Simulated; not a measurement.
Pt, simple cubic: geometry optimisation

Computed with an electronic-structure code, DFT, r2SCAN, plane waves (500 eV) with PAW, scalar-relativistic. The PAW files were generated under PBE, with cores re-solved for the functional.

k-point mesh 12×12×12, Fermi-Dirac smearing 0.05 eV, starting moments 1.00 μB. Cell and atoms relax.

Starting structure:

```yaml
crystal:
  lattice:
    - [2.5356188197, 0.0, 0.0]
    - [0.0, 2.5356188197, 0.0]
    - [0.0, 0.0, 2.5356188197]
  atoms:
    - { symbol: Pt, position: [0.0, 0.0, 0.0], spin: 1.0 }
hamiltonian:
  xc: r2scan
  pseudopotentials:
    kind: paw
    paw:
      Pt: "pseudopotentials/Pt.paw"
basis:
  ecutwfc: 500
  fft_grid_basis: typed
kpoints:
  mp_grid: { grid: [12, 12, 12], shift: [0, 0, 0] }
magnetization:
  spin_polarized: true
scf:
  occupations: { method: fermi_dirac, width: 0.05 }
relax:
  max_steps: 60
  f_tol: 0.01
  cell: {}
output:
  write_density: true
  write_potential: true
  elf: true
  volumetric_format: npy
```

Q: What cell does the relaxation end in?

A: Pm-3m with a = 2.603 Å; 17.64 Å³ per atom against 16.30 at the start (8.2 %).

Q: How much energy does the relaxation gain?

A: 78.2 meV per atom.

Q: Which magnetic state does it end in?

A: non-magnetic.

Cost: a run of the r2SCAN relaxation behind this needed 23 s of wall time on 2 threads of Arm Neoverse V1, with a peak memory of 0.35 GiB. Launch command: `dft run input.yaml --threads 2 --pin off --max-ram 6144MiB --backend cpu --events-out ev --progress --plain --runs-dir out`. The host was shared, and the program was a development build.
